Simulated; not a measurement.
These are results of DFT PBE, scalar-relativistic, plane waves, PAW, not measurements. Settings: cutoff 420 eV, Γ-centred meshes spaced at most about 0.3 Å⁻¹, and about 0.25 Å⁻¹ or finer for metals (2π included), Gaussian smearing. Spin is collinear in cells that carry moments; the others ran without spin or lost their moments.

Each guess is relaxed in cell and atoms at zero pressure, on a coarse mesh first where it starts far from rest and then on a converged one. The steps can't lower the symmetry of the start, but it can rise. Energies are static (0 K, no zero-point motion).

Two unrelaxed guesses for ZrNbSe₃:

A.

Space group P4/nmm:1 (No. 129). a = 6.419 Å, b = 6.419 Å, c = 5.621 Å, α = 90.00°, β = 90.00°, γ = 90.00°
```
atom  site  symmetry       x       y       z
  Zr    2a      -4m2  0.5000  0.5000  0.0000
  Nb    2c       4mm  0.5000  0.0000  0.2683
  Se    4e     ..2/m  0.2500  0.2500  0.5000
  Se    2c       4mm  0.5000  0.0000  0.8213
```

B.

Space group P6/mmm (No. 191). a = 6.147 Å, b = 6.147 Å, c = 7.510 Å, α = 90.00°, β = 90.00°, γ = 120.00°
| atom | site | symmetry | x | y | z |
| --- | --- | --- | --- | --- | --- |
| Zr | 1a | 6/mmm | 0.0000 | 0.0000 | 0.0000 |
| Nb | 1b | 6/mmm | 0.0000 | 0.0000 | 0.5000 |
| Se | 3f | mmm | 0.5000 | 0.0000 | 0.0000 |

Question: Where do they end, and which end is lower?

Answer: A ends lower, by 0.81 eV/atom. A: P4/nmm at 23.2 Å³/atom → P4/nmm at 22.8 Å³/atom; B: P6/mmm at 49.1 Å³/atom → P6/mmm at 30.0 Å³/atom. Counting Se atoms around Nb and Zr (those within 1.25 times the shortest such distance or 1.15 times the sum of covalent radii, 1.27 where that leaves under three; the shortest distance is added where it exceeds 1.18 times the sum of covalent radii), the end of A has Zr 4, Nb 5 and the end of B has Zr 6, Nb 12 from 3.9 Å. End of A. Conventional cell: a = 5.785 Å, c = 6.824 Å. Around Zr lie 4 Se at 2.94 Å and 4 Nb at 3.54 Å; Nb has 5 Se at 2.46–2.57 Å and 4 Zr at 3.54 Å; around Se on a site of symmetry 2/m lie 2 Nb at 2.46 Å and 4 Se at 2.89 Å; 1 more site not described. End of B. Conventional cell: a = 5.678 Å, c = 5.374 Å. Around Zr lie 2 Nb at 2.69 Å and 6 Se at 2.84 Å; Nb has 2 Zr at 2.69 Å; Se has 2 Zr at 2.84 Å and 4 Se at 2.84 Å.

Ends held by symmetry can be saddle points. Neither end is the lowest form computed: that has space group P-6m2 (No. 187) and lies 0.58 eV/atom below the better end. The magnetic state reached may not be the lowest. Some types were kept out of the candidates beforehand, so the set may lack a known form.
